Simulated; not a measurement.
Kick test of a cell of YSi2Pd2

The cell was reached from a generator's guess, though it ends in a space group that the part of the Crystallography Open Database at hand lists for this formula.

Level of theory: DFT PBE, scalar-relativistic, plane waves, PAW. Plane waves to 420 eV, a k mesh through Γ of 10×10×10 on the computed 5-atom cell and Gaussian smearing (0.10 eV); no spin polarisation.

The cell below (5 atoms, space group I4/mmm (No. 139)) is relaxed within its symmetry.

```
CELL_PARAMETERS angstrom
-2.07741 2.07741 4.98852
2.07741 -2.07741 4.98852
2.07741 2.07741 -4.98852
ATOMIC_POSITIONS crystal
Y 0.00000 0.00000 0.00000
Si 0.38314 0.38314 0.00000
Si 0.61686 0.61686 0.00000
Pd 0.75000 0.25000 0.50000
Pd 0.25000 0.75000 0.50000
```

For the test a repeat of it with 10 atoms (edges 4.15, 5.79, 8.25 Å) was strained at random (σ = 1.5 % a component), the atoms were moved at random (σ = 0.10 Å), and all was relaxed again on a coarse 6×6×6 mesh (in the run’s order of axes) with 0.20 eV smearing, with no symmetry imposed.

Question: What happens?

Answer: It returns, within 1 meV/atom of the unmoved cell on that mesh and with the same symmetry when read at 0.1 Å. So it is stable against the distortions that fit this cell and that this random move excites. Modes that don't fit the cell aren't tested.

Wall times, where recorded: PBE single point (10 atoms), 40 s; PBE cell relaxation (2 runs, 5 to 10 atoms), 77 s to 14 min each. They ran on one thread of Arm Neoverse V2. Launch command: `dft run input.yaml --threads 1 --pin off --max-ram 2560MiB --backend cpu --events-out ev --progress --plain --runs-dir out`. Each time covers all that its run computed. The hosts were shared, and the program was a development build.
